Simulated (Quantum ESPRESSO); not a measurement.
# NaF (Villiaumite): modes at Γ and the response to a field, part 3 of 4

Which modes does NaF (Villiaumite) have at the zone centre?

Quantum ESPRESSO 7.5; DFT LDA, scalar-relativistic, plane waves, PseudoDojo norm-conserving pseudopotentials.

So far. Step 6 (Modes with the sum rule): The rule moves no optical mode by more than 0.1 cm⁻¹. Step 7 (Modes along a direction of q (1 0 0)): The field moves one mode, from 276 to 428 cm⁻¹; the others stay.

## Step 9: Zone-centre response, volume × 0.94

It starts from a fresh copy of the ground state of step 8.

The input, ph.in:

```
phonons
&INPUTPH
  prefix = 'x'
  outdir = './tmp'
  fildyn = 's.dyn'
  tr2_ph = 1.0d-18
  epsil  = .true.
/
0.000000000000 0.000000000000 0.000000000000
```

Launch:

```console
> OMP_NUM_THREADS=1 mpirun -n 4 ph.x -nk 4 -in ph.in > ph.out
```

The program printed:

```text
[banners, grids, parts of the stress and lines that vanish by symmetry left out]
[banner, memory and clock lines left out]
Program PHONON v.7.5

     ./tmp/x.save/

     IMPORTANT: XC functional enforced from input :
     Exchange-correlation= PW
                           (   1   4   0   0   0   0   0)
     Any further DFT definition will be discarded
     Please, verify this is what you really want

     G-vector sticks info

     Reading collected, re-writing distributed wavefunctions in ./tmp/

     Number and degeneracy of irreps per q-point
       N         xq(1)         xq(2)         xq(3)   N irreps
       1   0.000000000   0.000000000   0.000000000       2
        3   3

     Calculation of q =    0.0000000   0.0000000   0.0000000

     phonons

     bravais-lattice index     =            2
     lattice parameter (alat)  =       8.3341  a.u.
     unit-cell volume          =     144.7154 (a.u.)^3
     number of atoms/cell      =            2
     number of atomic types    =            2
     kinetic-energy cut-off    =      97.0000  Ry
     charge density cut-off    =     388.0000  Ry
     convergence threshold     =      1.0E-18
     beta                      =       0.7000
     number of iterations used =            4
     Exchange-correlation= PW
                           (   1   4   0   0   0   0   0)

     celldm(1)=    8.33409  celldm(2)=    0.00000  celldm(3)=    0.00000
     celldm(4)=    0.00000  celldm(5)=    0.00000  celldm(6)=    0.00000

     crystal axes: (cart. coord. in units of alat)
               a(1) = ( -0.5000  0.0000  0.5000 )
               a(2) = (  0.0000  0.5000  0.5000 )
               a(3) = ( -0.5000  0.5000  0.0000 )

     reciprocal axes: (cart. coord. in units 2 pi/alat)
               b(1) = ( -1.0000 -1.0000  1.0000 )
               b(2) = (  1.0000  1.0000  1.0000 )
               b(3) = ( -1.0000  1.0000 -1.0000 )

     Atoms inside the unit cell:

     Cartesian axes

     site n.  atom      mass           positions (alat units)
        1  Na     22.9898   tau(    1) = (    0.00000    0.00000    0.00000  )
        2  F      18.9984   tau(    2) = (   -0.50000    0.50000    0.50000  )

     Computing dynamical matrix for
                    q = (   0.0000000   0.0000000   0.0000000 )

     49 Sym.Ops. (with q -> -q+G )

     G cutoff =  682.6350  (  18643 G-vectors)     FFT grid: ( 40, 40, 40)
     number of k points=    29
                       cart. coord. in units 2pi/alat
        k(    1) = (   0.0000000   0.0000000   0.0000000), wk =   0.0039062
        k(    2) = (  -0.1250000   0.1250000  -0.1250000), wk =   0.0312500
        k(    3) = (  -0.2500000   0.2500000  -0.2500000), wk =   0.0312500
        [... further k-points left out ...]

     PseudoPot. # 1 for Na read from file:
     ./pseudo/Na.upf
     Pseudo is Norm-conserving, Zval =  9.0
     Using radial grid of 1968 points,  4 beta functions with:
                l(1) =   0
                l(2) =   0
                l(3) =   1
                l(4) =   1

     PseudoPot. # 2 for F  read from file:
     ./pseudo/F.upf
     Pseudo is Norm-conserving + core correction, Zval =  7.0
     Using radial grid of  824 points,  5 beta functions with:
                l(1) =   0
                l(2) =   0
                l(3) =   1
                l(4) =   1
                l(5) =   2

     Mode symmetry, O_h (m-3m)  point group:

     Electric field:
     Dielectric constant
     Born effective charges as d Force / d E

     Atomic displacements:
     There are    2 irreducible representations

     Representation     1      3 modes -  To be done

     Representation     2      3 modes -  To be done

     Alpha used in Ewald sum =   2.8000

     Electric Fields Calculation

      iter #   1   av.it.:   5.4
      thresh= 1.000E-02 alpha_mix =  0.700 |ddv_scf|^2 =  3.376E-09

      iter #   2   av.it.:  10.9
      thresh= 5.810E-06 alpha_mix =  0.700 |ddv_scf|^2 =  5.414E-11

      iter #   3   av.it.:  11.0
      thresh= 7.358E-07 alpha_mix =  0.700 |ddv_scf|^2 =  2.940E-12

      iter #   4   av.it.:  10.9
      thresh= 1.715E-07 alpha_mix =  0.700 |ddv_scf|^2 =  4.537E-14

      iter #   5   av.it.:  10.8
      thresh= 2.130E-08 alpha_mix =  0.700 |ddv_scf|^2 =  8.440E-17

      iter #   6   av.it.:  11.3
      thresh= 9.187E-10 alpha_mix =  0.700 |ddv_scf|^2 =  1.491E-18

      iter #   7   av.it.:  11.1
      thresh= 1.221E-10 alpha_mix =  0.700 |ddv_scf|^2 =  1.430E-20

     End of electric fields calculation

          Dielectric constant in cartesian axis

          (       1.944291043      -0.000000000       0.000000000 )
          (      -0.000000000       1.944291043      -0.000000000 )
          (       0.000000000       0.000000000       1.944291043 )

          Effective charges (d Force / dE) in cartesian axis without acoustic sum rule applied (asr)

           atom    1  Na    Mean Z*:        0.98875
      Ex  (        0.98875        0.00000        0.00000 )
      Ey  (        0.00000        0.98875        0.00000 )
      Ez  (        0.00000        0.00000        0.98875 )
           atom    2  F     Mean Z*:       -0.98811
      Ex  (       -0.98811        0.00000        0.00000 )
      Ey  (        0.00000       -0.98811       -0.00000 )
      Ez  (        0.00000       -0.00000       -0.98811 )

          Effective charges Sum: Mean:        0.00064
              0.00064        0.00000        0.00000
              0.00000        0.00064       -0.00000
              0.00000       -0.00000        0.00064

          Effective charges (d Force / dE) in cartesian axis with asr applied:
           atom    1  Na    Mean Z*:        0.98843
      E*x (        0.98843       -0.00000       -0.00000 )
      E*y (       -0.00000        0.98843        0.00000 )
      E*z (       -0.00000        0.00000        0.98843 )
           atom    2  F     Mean Z*:       -0.98843
      E*x (       -0.98843        0.00000        0.00000 )
      E*y (        0.00000       -0.98843       -0.00000 )
      E*z (        0.00000       -0.00000       -0.98843 )

     Representation #   1 modes #   1   2   3

     Self-consistent Calculation

      iter #   1   av.it.:   6.6
      thresh= 1.000E-02 alpha_mix =  0.700 |ddv_scf|^2 =  1.222E-06

      iter #   2   av.it.:  10.8
      thresh= 1.105E-04 alpha_mix =  0.700 |ddv_scf|^2 =  1.448E-09

      iter #   3   av.it.:  11.5
      thresh= 3.805E-06 alpha_mix =  0.700 |ddv_scf|^2 =  5.988E-11

      iter #   4   av.it.:  11.5
      thresh= 7.738E-07 alpha_mix =  0.700 |ddv_scf|^2 =  6.766E-13

      iter #   5   av.it.:  11.2
      thresh= 8.226E-08 alpha_mix =  0.700 |ddv_scf|^2 =  6.901E-16

      iter #   6   av.it.:  11.6
      thresh= 2.627E-09 alpha_mix =  0.700 |ddv_scf|^2 =  3.532E-17

      iter #   7   av.it.:  11.4
      thresh= 5.943E-10 alpha_mix =  0.700 |ddv_scf|^2 =  1.584E-19

     End of self-consistent calculation

     Convergence has been achieved

     Representation #   2 modes #   4   5   6

     Self-consistent Calculation

      iter #   1   av.it.:   7.0
      thresh= 1.000E-02 alpha_mix =  0.700 |ddv_scf|^2 =  2.220E-06

      iter #   2   av.it.:  10.9
      thresh= 1.490E-04 alpha_mix =  0.700 |ddv_scf|^2 =  8.532E-09

      iter #   3   av.it.:  11.2
      thresh= 9.237E-06 alpha_mix =  0.700 |ddv_scf|^2 =  3.367E-11

      iter #   4   av.it.:  11.4
      thresh= 5.802E-07 alpha_mix =  0.700 |ddv_scf|^2 =  1.306E-12

      iter #   5   av.it.:  11.5
      thresh= 1.143E-07 alpha_mix =  0.700 |ddv_scf|^2 =  5.958E-15

      iter #   6   av.it.:  11.5
      thresh= 7.719E-09 alpha_mix =  0.700 |ddv_scf|^2 =  7.860E-18

      iter #   7   av.it.:  11.4
      thresh= 2.804E-10 alpha_mix =  0.700 |ddv_scf|^2 =  4.471E-19

     End of self-consistent calculation

     Convergence has been achieved

     Number of q in the star =    1
     List of q in the star:
          1   0.000000000   0.000000000   0.000000000

          Dielectric constant in cartesian axis

          (       1.944291043      -0.000000000       0.000000000 )
          (      -0.000000000       1.944291043      -0.000000000 )
          (       0.000000000       0.000000000       1.944291043 )

          Effective charges (d Force / dE) in cartesian axis without acoustic sum rule applied (asr)

           atom    1  Na    Mean Z*:        0.98875
      Ex  (        0.98875        0.00000        0.00000 )
      Ey  (        0.00000        0.98875        0.00000 )
      Ez  (        0.00000        0.00000        0.98875 )
           atom    2  F     Mean Z*:       -0.98811
      Ex  (       -0.98811        0.00000        0.00000 )
      Ey  (        0.00000       -0.98811       -0.00000 )
      Ez  (        0.00000       -0.00000       -0.98811 )

          Effective charges Sum: Mean:        0.00064
              0.00064        0.00000        0.00000
              0.00000        0.00064       -0.00000
              0.00000       -0.00000        0.00064

          Effective charges (d Force / dE) in cartesian axis with asr applied:
           atom    1  Na    Mean Z*:        0.98843
      E*x (        0.98843       -0.00000       -0.00000 )
      E*y (       -0.00000        0.98843        0.00000 )
      E*z (       -0.00000        0.00000        0.98843 )
           atom    2  F     Mean Z*:       -0.98843
      E*x (       -0.98843        0.00000        0.00000 )
      E*y (        0.00000       -0.98843       -0.00000 )
      E*z (        0.00000       -0.00000       -0.98843 )

     Diagonalizing the dynamical matrix

     q = (    0.000000000   0.000000000   0.000000000 )

 **************************************************************************
     freq (    1) =       0.026535 [THz] =       0.885124 [cm-1]
     freq (    2) =       0.026535 [THz] =       0.885124 [cm-1]
     freq (    3) =       0.026535 [THz] =       0.885124 [cm-1]
     freq (    4) =       9.490176 [THz] =     316.558186 [cm-1]
     freq (    5) =       9.490176 [THz] =     316.558186 [cm-1]
     freq (    6) =       9.490176 [THz] =     316.558186 [cm-1]
 **************************************************************************

     Mode symmetry, O_h (m-3m)  point group:

     freq (   1-   3) =          0.9  [cm-1]   --> T_1u G_15  G_4- I
     freq (   4-   6) =        316.6  [cm-1]   --> T_1u G_15  G_4- I
```

It took 67 s on 4 MPI ranks of Arm Neoverse V1, shared host; 4.5 min of CPU time.

This step gave:

```yaml
miss_of_the_charge_sum_rule: 6.40e-4 e
largest_acoustic_frequency_at_the_zone_centre_before_the_sum_rule: 0.89 cm⁻¹
highest_optical_zone_centre_mode_no_lo_to_term: 316.6 cm⁻¹
lowest_optical_zone_centre_mode: 316.6 cm⁻¹
mean_high_frequency_dielectric_constant: 1.944
largest_born_charge_in_size_third_of_the_trace: 0.9888 e
```

Born charge (rows field, columns displacement), before the sum rule (e), principal values of the symmetric part by kind of site:

| atom | atoms with these values | low | middle | high | mean |
| --- | --- | --- | --- | --- | --- |
| Na1 | 1 | 0.9888 | 0.9888 | 0.9888 | 0.9888 |
| F2 | 1 | -0.9881 | -0.9881 | -0.9881 | -0.9881 |

In full for Na1:

```
0.9888 0.0000 0.0000
0.0000 0.9888 0.0000
0.0000 0.0000 0.9888
```

High-frequency dielectric tensor:

```
1.94 0.00 0.00
0.00 1.94 0.00
0.00 0.00 1.94
```

The highest optical mode without the LO-TO term lies at 316.6 cm⁻¹.

## Step 10: Ground state, volume × 0.97

The input, scf.in:

```
&CONTROL
  calculation = 'scf'
  prefix      = 'x'
  outdir      = './tmp'
  pseudo_dir  = './pseudo'
  tprnfor     = .true.
  tstress     = .true.
/
&SYSTEM
  ibrav       = 2
  celldm(1)   = 8.42182536
  nat         = 2
  ntyp        = 2
  ecutwfc     = 97.0
  occupations = 'fixed'
  nbnd        = 10
/
&ELECTRONS
  conv_thr         = 1.0d-12
  mixing_beta      = 0.7
  electron_maxstep = 100
/
ATOMIC_SPECIES
 Na     22.9898  Na.upf
 F      18.9984  F.upf
ATOMIC_POSITIONS crystal
 Na     0.000000000   0.000000000   0.000000000
 F      0.500000000   0.500000000   0.500000000
K_POINTS automatic
 8 8 8 0 0 0
```

Launch:

```console
> OMP_NUM_THREADS=1 mpirun -n 4 pw.x -nk 4 -in scf.in > scf.out
```

The program printed:

```text
[banners, grids, parts of the stress and lines that vanish by symmetry left out]
[banner, memory and clock lines left out]
Program PWSCF v.7.5

[...]
kinetic-energy cutoff     =      97.0000  Ry
     charge density cutoff     =     388.0000  Ry
     scf convergence threshold =      1.0E-12
[...]
Exchange-correlation= SLA  PW   NOGX NOGC
                           (   1   4   0   0   0   0   0)
[...]
48 Sym. Ops., with inversion, found
[...]
number of k points=    29
[...]
End of self-consistent calculation
[...]
highest occupied, lowest unoccupied level (ev):     1.4184    8.0827
!    total energy              =    -140.61682807 Ry
[...]
convergence has been achieved in  10 iterations
[...]
atom    1 type  1   force =     0.00000000    0.00000000    0.00000000
     atom    2 type  2   force =     0.00000000    0.00000000    0.00000000
     Total force =     0.000000     Total SCF correction =     0.000000
[...]
total   stress  (Ry/bohr**3)                   (kbar)     P=       19.99
[...]
XML data file, charge density, pseudopotentials, collected wavefunctions
```

Run time: 4.2 s. Hardware: 4 MPI ranks; 16 s of CPU time.

This step gave:

| Item | Value |
| --- | --- |
| volume per atom | 11.06 Å³ |
| pressure | 1.999 GPa |
| gap on the k-mesh | 6.664 eV |

## Step 11: Zone-centre response, volume × 0.97

It starts from a fresh copy of the ground state of step 10.

ph.in is that of step 9.

Launch:

```console
> OMP_NUM_THREADS=1 mpirun -n 4 ph.x -nk 4 -in ph.in > ph.out
```

The program printed:

```text
[banners, grids, parts of the stress and lines that vanish by symmetry left out]
[banner, memory and clock lines left out]
Program PHONON v.7.5

[...]
Exchange-correlation= PW
                           (   1   4   0   0   0   0   0)
[...]
kinetic-energy cut-off    =      97.0000  Ry
     charge density cut-off    =     388.0000  Ry
     convergence threshold     =      1.0E-18
[...]
Exchange-correlation= PW
                           (   1   4   0   0   0   0   0)
[...]
q = (   0.0000000   0.0000000   0.0000000 )
     49 Sym.Ops. (with q -> -q+G )
     G cutoff =  697.0829  (  19339 G-vectors)     FFT grid: ( 40, 40, 40)
     number of k points=    29
[...]
Mode symmetry, O_h (m-3m)  point group:
[...]
Dielectric constant
[...]
End of electric fields calculation
          Dielectric constant in cartesian axis
          (       1.937390294      -0.000000000       0.000000000 )
[...]
Ey  (       -0.00000        0.99401        0.00000 )
      Ez  (        0.00000        0.00000        0.99401 )
           atom    2  F     Mean Z*:       -0.99338
      Ex  (       -0.99338        0.00000        0.00000 )
      Ey  (        0.00000       -0.99338       -0.00000 )
      Ez  (        0.00000       -0.00000       -0.99338 )
          Effective charges Sum: Mean:        0.00063
[...]
Effective charges (d Force / dE) in cartesian axis with asr applied:
           atom    1  Na    Mean Z*:        0.99370
[...]
atom    2  F     Mean Z*:       -0.99370
[...]
q = (    0.000000000   0.000000000   0.000000000 )
[...]
freq (    1) =       0.030442 [THz] =       1.015442 [cm-1]
     freq (    2) =       0.030442 [THz] =       1.015442 [cm-1]
     freq (    3) =       0.030442 [THz] =       1.015442 [cm-1]
     freq (    4) =       8.866443 [THz] =     295.752714 [cm-1]
     freq (    5) =       8.866443 [THz] =     295.752714 [cm-1]
     freq (    6) =       8.866443 [THz] =     295.752714 [cm-1]
[...]
Mode symmetry, O_h (m-3m)  point group:
     freq (   1-   3) =          1.0  [cm-1]   --> T_1u G_15  G_4- I
     freq (   4-   6) =        295.8  [cm-1]   --> T_1u G_15  G_4- I
```

Wall time 68 s (4 MPI ranks); 4.5 min of CPU time.

This step gave:

```yaml
miss_of_the_charge_sum_rule: 6.30e-4 e
largest_acoustic_frequency_at_the_zone_centre_before_the_sum_rule: 1.02 cm⁻¹
highest_optical_zone_centre_mode_no_lo_to_term: 295.8 cm⁻¹
lowest_optical_zone_centre_mode: 295.8 cm⁻¹
mean_high_frequency_dielectric_constant: 1.937
largest_born_charge_in_size_third_of_the_trace: 0.994 e
```

Born charge (rows field, columns displacement), before the sum rule (e), principal values of the symmetric part by kind of site:

| atom | atoms with these values | low | middle | high | mean |
| --- | --- | --- | --- | --- | --- |
| Na1 | 1 | 0.9940 | 0.9940 | 0.9940 | 0.9940 |
| F2 | 1 | -0.9934 | -0.9934 | -0.9934 | -0.9934 |

In full for Na1:

```
0.9940 0.0000 0.0000
0.0000 0.9940 0.0000
0.0000 0.0000 0.9940
```

The highest optical mode without the LO-TO term lies at 295.8 cm⁻¹, -20.8 from the run before.

## Step 12: Self-consistent run for the response, volume × 1.03

scf.in: that of step 10 with these lines changed.

```diff
@@ -10,3 +10,3 @@
   ibrav       = 2
-  celldm(1)   = 8.42182536
+  celldm(1)   = 8.59200909
   nat         = 2
```

Launch:

```console
> OMP_NUM_THREADS=1 mpirun -n 4 pw.x -nk 4 -in scf.in > scf.out
```

The program printed:

```text
[banners, grids, parts of the stress and lines that vanish by symmetry left out]
[banner, memory and clock lines left out]
Program PWSCF v.7.5

[...]
kinetic-energy cutoff     =      97.0000  Ry
     charge density cutoff     =     388.0000  Ry
     scf convergence threshold =      1.0E-12
[...]
Exchange-correlation= SLA  PW   NOGX NOGC
                           (   1   4   0   0   0   0   0)
[...]
48 Sym. Ops., with inversion, found
[...]
number of k points=    29
[...]
End of self-consistent calculation
[...]
highest occupied, lowest unoccupied level (ev):     0.9254    7.2314
!    total energy              =    -140.61687106 Ry
[...]
convergence has been achieved in  11 iterations
[...]
atom    1 type  1   force =     0.00000000    0.00000000    0.00000000
     atom    2 type  2   force =     0.00000000    0.00000000    0.00000000
     Total force =     0.000000     Total SCF correction =     0.000000
[...]
total   stress  (Ry/bohr**3)                   (kbar)     P=      -16.99
[...]
XML data file, charge density, pseudopotentials, collected wavefunctions
```

It took 4.6 s on 4 MPI ranks; 18 s of CPU time.

This step gave:

```yaml
volume_per_atom: 11.75 Å³
pressure: -1.699 GPa
gap_on_the_k_mesh: 6.306 eV
```

## Step 13: Linear response at Γ, volume × 1.03

It starts from a fresh copy of the ground state of step 12.

ph.in is that of step 11.

Launch:

```console
> OMP_NUM_THREADS=1 mpirun -n 4 ph.x -nk 4 -in ph.in > ph.out
```

The program printed:

```text
[banners, grids, parts of the stress and lines that vanish by symmetry left out]
[banner, memory and clock lines left out]
Program PHONON v.7.5

[...]
Exchange-correlation= PW
                           (   1   4   0   0   0   0   0)
[...]
kinetic-energy cut-off    =      97.0000  Ry
     charge density cut-off    =     388.0000  Ry
     convergence threshold     =      1.0E-18
[...]
Exchange-correlation= PW
                           (   1   4   0   0   0   0   0)
[...]
q = (   0.0000000   0.0000000   0.0000000 )
     49 Sym.Ops. (with q -> -q+G )
     G cutoff =  725.5401  (  20395 G-vectors)     FFT grid: ( 40, 40, 40)
     number of k points=    29
[...]
Mode symmetry, O_h (m-3m)  point group:
[...]
Dielectric constant
[...]
End of electric fields calculation
          Dielectric constant in cartesian axis
          (       1.924104273      -0.000000000       0.000000000 )
[...]
Ey  (        0.00000        1.00387       -0.00000 )
      Ez  (        0.00000       -0.00000        1.00387 )
           atom    2  F     Mean Z*:       -1.00325
      Ex  (       -1.00325       -0.00000        0.00000 )
      Ey  (        0.00000       -1.00325       -0.00000 )
      Ez  (        0.00000       -0.00000       -1.00325 )
          Effective charges Sum: Mean:        0.00062
[...]
Effective charges (d Force / dE) in cartesian axis with asr applied:
           atom    1  Na    Mean Z*:        1.00356
[...]
atom    2  F     Mean Z*:       -1.00356
[...]
q = (    0.000000000   0.000000000   0.000000000 )
[...]
freq (    1) =       0.106727 [THz] =       3.560022 [cm-1]
     freq (    2) =       0.106727 [THz] =       3.560022 [cm-1]
     freq (    3) =       0.106727 [THz] =       3.560022 [cm-1]
     freq (    4) =       7.715721 [THz] =     257.368760 [cm-1]
     freq (    5) =       7.715721 [THz] =     257.368760 [cm-1]
     freq (    6) =       7.715721 [THz] =     257.368760 [cm-1]
[...]
Mode symmetry, O_h (m-3m)  point group:
     freq (   1-   3) =          3.6  [cm-1]   --> T_1u G_15  G_4- I
     freq (   4-   6) =        257.4  [cm-1]   --> T_1u G_15  G_4- I
```

Wall time 69 s (4 MPI ranks).

Numbers from this step:

- miss of the charge sum rule: 6.20e-4 e
- largest acoustic frequency at the zone centre before the sum rule: 3.56 cm⁻¹
- highest optical zone-centre mode (no LO-TO term): 257.4 cm⁻¹
- lowest optical zone-centre mode: 257.4 cm⁻¹
- mean high-frequency dielectric constant: 1.924
- largest Born charge in size (third of the trace): 1.004 e

Born charge (rows field, columns displacement), before the sum rule (e), principal values of the symmetric part by kind of site:

| atom | atoms with these values | low | middle | high | mean |
| --- | --- | --- | --- | --- | --- |
| Na1 | 1 | 1.00 | 1.00 | 1.00 | 1.00 |
| F2 | 1 | -1.00 | -1.00 | -1.00 | -1.00 |

In full for F2:

```
-1.00  0.00  0.00
 0.00 -1.00  0.00
 0.00  0.00 -1.00
```

The highest optical mode without the LO-TO term lies at 257.4 cm⁻¹, -38.4 from the run before.

(Part 3 of 4 ends here.)

[Host names and launcher messages were left out of these logs when they were recorded.]

[Logs are printed without paths, hosts, clocks, repeated set-up lines and the standing remarks that a program may print on its own settings, such as how far it seeks lower states.]

[Hosts, paths, dates, database ids (printed as entryN), source tags and the programs' standing remarks are cut or masked in the printed files.]
